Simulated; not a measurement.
**ScAs (rocksalt type): Wannier inputs, tried as typed**

Aim: run 1 Wannier input for ScAs (rocksalt type) as typed, and read from each log whether it ends well.

Program: an electronic-structure code. Level of theory: plane waves, PAW; settings as the input shows. These are calculated values, not measurements.

2 further runs of the same task are left out: 2 that didn't finish. Runs told in other sessions of the task aren't counted.

## Step 1: The starting structure

The structure is cubic, space group Fm-3m (No. 225). The conventional cell has a = 5.474 Å, b = 5.474 Å, c = 5.474 Å, α = 90.00°, β = 90.00°, γ = 90.00°. Around Sc (site symmetry m-3m) lie 6 As at 2.74 Å. As (site symmetry m-3m) is surrounded by 6 Sc at 2.74 Å.

Structure file:

```cif
data_structure
_symmetry_space_group_name_H-M 'Fm-3m'
_symmetry_Int_Tables_number 225
_cell_length_a 5.4743
_cell_length_b 5.4743
_cell_length_c 5.4743
_cell_angle_alpha 90.000
_cell_angle_beta 90.000
_cell_angle_gamma 90.000
_cell_volume 164.05
loop_
_atom_site_label
_atom_site_type_symbol
_atom_site_symmetry_multiplicity
_atom_site_Wyckoff_symbol
_atom_site_fract_x
_atom_site_fract_y
_atom_site_fract_z
_atom_site_occupancy
Sc1 Sc 4 a 0.00000 0.00000 0.00000 1
As1 As 4 b 0.50000 0.00000 0.00000 1
```

Cell and atoms come from an earlier r2SCAN relaxation.

## Step 2: Run 1

File input.yaml:

```yaml
crystal:
  lattice:
    - [0.0, 2.7371433434, 2.7371433434]
    - [2.7371433434, 0.0, 2.7371433434]
    - [2.7371433434, 2.7371433434, 0.0]
  atoms:
    - { symbol: Sc, position: [0.0, 0.0, 0.0] }
    - { symbol: As, position: [0.5, 0.5, 0.5] }
kpoints:
  mp_grid: { grid: [6, 6, 6] }
  band_path:
    path:
      - [[0.0, 0.0, 0.0], [0.5, -8.376647352538e-35, 0.5], [0.625, 0.25, 0.625]]
      - [[0.375, 0.375, 0.75], [0.0, 0.0, 0.0], [0.5, 0.5, 0.5], [0.5, 0.25, 0.75], [0.5, -8.376647352538e-35, 0.5]]
    npoints: 10
hamiltonian:
  xc: pbe
scf:
  occupations: { method: fermi_dirac, width: 0.02 }
  n_extra_bands: 6
output:
  forces: false
  stress: false
  eigenvalues: true
  wannier:
    kmesh: [2, 2, 2]
    projections: [{ species: Sc, l: d, shell: 3 }, { species: As, l: p, shell: 4 }]
    minimise: true
    write_hr: true
    conv_tol: 1.0e-08
    max_iter: 1000
```

On the command line:

```sh
$ dft run input.yaml --threads 4 --pin off --max-ram 3686MiB --backend cpu --events-out ev --progress --plain --runs-dir out
```

The program printed:

```text
Warning: RAYON_NUM_THREADS=4 ignored (pool sized by the plan → 4); use --threads N
scf.n_extra_bands = 6 over 13 filled bands (N_el = 26.0): the run solves 19 bands
Engine: dft, aarch64-unknown-linux-gnu
Pseudopotentials: kind: paw
Pseudopotential: Sc, paw, valence charge 11, recommended cutoff 420 eV (normal), Sc.paw
Pseudopotential: As, paw, valence charge 15, recommended cutoff 420 eV (normal), As.paw
Functional definition: PBE
  parameter kappa = 0.804
  parameter beta = 0.06672455060314922
  exchange = pbe_x(kappa = kappa, mu = beta*pi^2/3)
  correlation = pbe_c(beta = beta)
Crystal: 2 atoms, lattice volume = 41.013 Å³
Basis set: ecut = 420 eV, 821 PW (Γ)
Bands: 19, of which v1, the nominal top of the filled ones, is band 13 counted from 1 (12 counted from 0)
Symmetry: 48 space group operations
Space group: Fm-3m (ITA 225), of the structure as read, at distance tolerance 3.4e-5 Å
k-points: 16 of 216
Non-local potential: Sc, projectors of the file, l = 0: 3, l = 1: 2, l = 2: 3, l = 3: 1
Non-local potential: As, projectors of the file, l = 0: 2, l = 1: 2, l = 2: 3, l = 3: 1
PAW form: soft (Blöchl's): semilocal exchange-correlation on the pseudo side does not see the compensation charge
PAW one-centre angular grid: Sc, 590 points (default); XC on 64 Gauss nodes
PAW one-centre angular grid: As, 590 points (default); XC on 64 Gauss nodes
Initial density: superposition of atomic densities (neutral atoms: chi_scale 0, normalization atom), corrected by the library's trained network
Initial wavefunctions: pseudopotential atomic-orbital guess
Functional: x = pbe(κ = 0.804, μ = 0.2195149727645171), c = pbe(β = 0.06672455060314922)
SCF iter   1: F=—  HF=-6994.701907 eV  |F-HF|=—  |Δ(HF+E_count)|=         —  Δρ=1.23e-3  dr2=9.46e-4  ethr=1.77e-3  ⟨swp⟩=5.6  Hψ=1265  notcnv=0
preconditioner: auto → none  [insulator: Δε(μ)=0.087 eV  Ē_g=7.779 eV  σ=0.020 eV  W_gap=0.78  n_scr=14 (ndim 8)  ℏωp=16.4 eV  f_vac=0.000  D(μ)=0.72/eV (n_scr^D=0)  ε∞_Penn≈5.4]
SCF iter   2: F=—  HF=-6994.701373 eV  |F-HF|=—  |Δ(HF+E_count)|=   5.33e-4  Δρ=5.89e-4  dr2=1.66e-4  ethr=3.64e-6  ⟨swp⟩=2.1  Hψ=495  notcnv=0  defer=11
SCF iter   3: F=—  HF=-6994.701382 eV  |F-HF|=—  |Δ(HF+E_count)|=   8.36e-6  Δρ=1.50e-4  dr2=1.31e-5  ethr=6.38e-7  ⟨swp⟩=2.5  Hψ=476  notcnv=0  defer=11
SCF iter   4: F=—  HF=-6994.701380 eV  |F-HF|=—  |Δ(HF+E_count)|=   1.68e-6  Δρ=3.18e-5  dr2=3.72e-7  ethr=5.03e-8  ⟨swp⟩=2.0  Hψ=475  notcnv=0  defer=11
iter 5 did not close the SCF: its close was put off for the readings that it lacked (scf_convergence_deferred on its scf_iter line)
SCF iter   5: F=-6994.701380 eV  HF=-6994.701380 eV  |F-HF|=5.90e-9  |Δ(HF+E_count)|=   4.57e-8  Δρ=5.64e-6  dr2=9.76e-9  ethr=1.43e-9  ⟨swp⟩=2.9  Hψ=476  notcnv=0  defer=11
SCF iter   6: F=-6994.701380 eV  HF=-6994.701380 eV  |F-HF|=2.70e-10  |Δ(HF+E_count)|=   8.54e-9  Δρ=6.44e-7  dr2=5.87e-11  ethr=3.75e-11  ⟨swp⟩=3.8  Hψ=1049  notcnv=0
SCF 1 converged in 6 iterations: F = -6994.701380 eV  dr2 = 5.87e-11
NSCF: frozen V_eff on 62 k-points
NSCF: frozen V_eff on 5 k-points
the Wannier pass solved 5 of the 8 points of its mesh, and has the states at the others by symmetry: states obtained by the crystal's operations at points that were solved too leave a residual of 2.08e-13 eV (read by the count's bands and the next), within 8.33e-6 eV
NSCF: frozen V_eff on 5 k-points
the Wannier pass solved 5 of the 8 points of its mesh, and has the states at the others by symmetry: states obtained by the crystal's operations at points that were solved too leave a residual of 2.81e-13 eV (read by the count's bands and the next), within 8.33e-6 eV
SCF converged after 6 iterations
Free energy (F): -6994.701380 eV
Harris-Foulkes:  -6994.701380 eV  (|F-HF|=2.70e-10)
Internal energy: -6994.700184 eV  (E = F + TS)
E sigma→0 (E₀):  -6994.700782 eV
Entropy (-TS):   -0.001196 eV (-0.598 meV/atom)
Fermi energy:    10.767803 eV
--- Per-component energies (eV) ---
  E_band       = -362.975694
  E_kinetic    = 366.599698
  E_local      = -2427.909781  (includes V_loc(G=0)·N_el)
  E_nonlocal   = -589.273731
  E_hartree    = 1191.128575
  E_xc         = -185.546029
  E_vxc        = -211.126805  (∫ρ·V_xc dr)
  E_paw        = -2790.339224  (= ΣΔE_a)
  E_vpaw       = 116.477695  (= ΣTr[D̂ρ^β])
  E_aug_tail   = 0.000018  (compensation charges beyond the density's cutoff)
  E_ewald      = -2559.359710
  E_smearing   = -0.001196  (= −TS)
  E_closure    = -0.000000  (closes the sum)
  Σ components = -6994.701380   (vs F -6994.701380, Δ=0.00e0)
--- Band table (eV; the first three rows and the last of 16) ---
  k-point 0: bands = ["-38.5924", "-23.5987", "-23.5987", "-23.5825", "-23.5825", "-23.5825", "-17.1888", "-17.1888", "-17.1888", "-0.6042", "11.9282", "11.9282", "11.9282", "12.0029", "12.0029", "12.0029", "12.4180", "12.4180", "15.9395"]
  k-point 1: bands = ["-38.5906", "-23.5993", "-23.5993", "-23.5824", "-23.5822", "-23.5822", "-17.2121", "-17.1894", "-17.1894", "-0.2834", "9.6621", "10.4846", "10.4846", "12.3524", "12.3524", "12.7036", "14.1427", "14.1427", "17.3327"]
  k-point 2: bands = ["-38.5869", "-23.6006", "-23.6006", "-23.5823", "-23.5814", "-23.5814", "-17.2581", "-17.1907", "-17.1907", "0.5100", "7.2754", "9.4384", "9.4384", "13.0419", "13.0419", "13.2096", "16.0188", "16.0188", "16.4853"]
  k-point 15: bands = ["-38.5831", "-23.5991", "-23.5976", "-23.5826", "-23.5806", "-23.5796", "-17.2540", "-17.2311", "-17.2185", "1.0721", "7.6186", "8.5751", "8.8771", "12.3736", "13.6690", "13.6869", "13.9049", "14.3186", "17.7254"]
Wannier search: line search 1 of at most 1000: gauge-dependent spread (as the search counts it) 0.5825668 Å², largest recent change 1.4e-1 Å² and fall left 4.8e-5 Å² against conv_tol 1.0e-8 Å², 0 stops escaped
```

It took 1.1 s on 4 threads of Arm Neoverse V1, shared host; peak memory 0.3 GiB.

wannier.win names the bands that the functions span: combinations of 11-19 (counted from 1; 13 are filled by count, though the bands overlap). Combinations are drawn from entangled bands, so such a model needn't follow any one band.

The head of wannier.spreads.toml:

```toml
omega_i_ang2 = 8.50678743315218
omega_d_ang2 = 0.0000000000000000000000000005579836763719457
omega_od_ang2 = 0.47253755279247384
omega_total_ang2 = 8.979324985944654
least_projectability = 0.4895363672000201
b_vectors_match_mmn = true
n_iter = 28
converged = true
rejected_fitted_steps = 0
```

The functions (centres in Å, on-site energies from the highest level of the last filled band):

| n | x | y | z | spread (Å²) | on-site (eV) | nearest atoms | distance (Å) |
| --- | --- | --- | --- | --- | --- | --- | --- |
| 1 | 0.000 | 0.000 | 0.000 | 0.931 | 1.381 | Sc1 | 0.00 |
| 2 | 0.000 | 0.000 | 0.000 | 0.955 | 1.246 | Sc1 | 0.00 |
| 3 | 0.000 | 0.000 | 0.000 | 0.931 | 1.381 | Sc1 | 0.00 |
| 4 | 0.000 | 0.000 | 0.000 | 0.931 | 1.381 | Sc1 | 0.00 |
| 5 | 0.000 | 0.000 | 0.000 | 0.931 | 1.381 | Sc1 | 0.00 |
| 6 | 2.737 | 2.737 | 2.737 | 1.433 | -1.789 | As2 | 0.00 |
| 7 | 2.737 | 2.737 | 2.737 | 1.434 | -1.781 | As2 | 0.00 |
| 8 | 2.737 | 2.737 | 2.737 | 1.434 | -1.781 | As2 | 0.00 |

Along the path each interpolated band stays within 0.32, 0.51, 0.44, 0.39, 0.37, 0.47, 0.94, 1.20 eV of the nearest computed level, from the lowest band up.

Misses of an eV or more mean that the model does not follow those bands.

## Step 3: Summary

```tsv
run	settings	ended	result	time
1	PBE, 8 functions, 2×2×2	converged	spread 8.98 Å²	1.1 s
```

**Reading.** 1 converged. These values shouldn't be quoted for the material: the settings weren't chosen for accuracy.
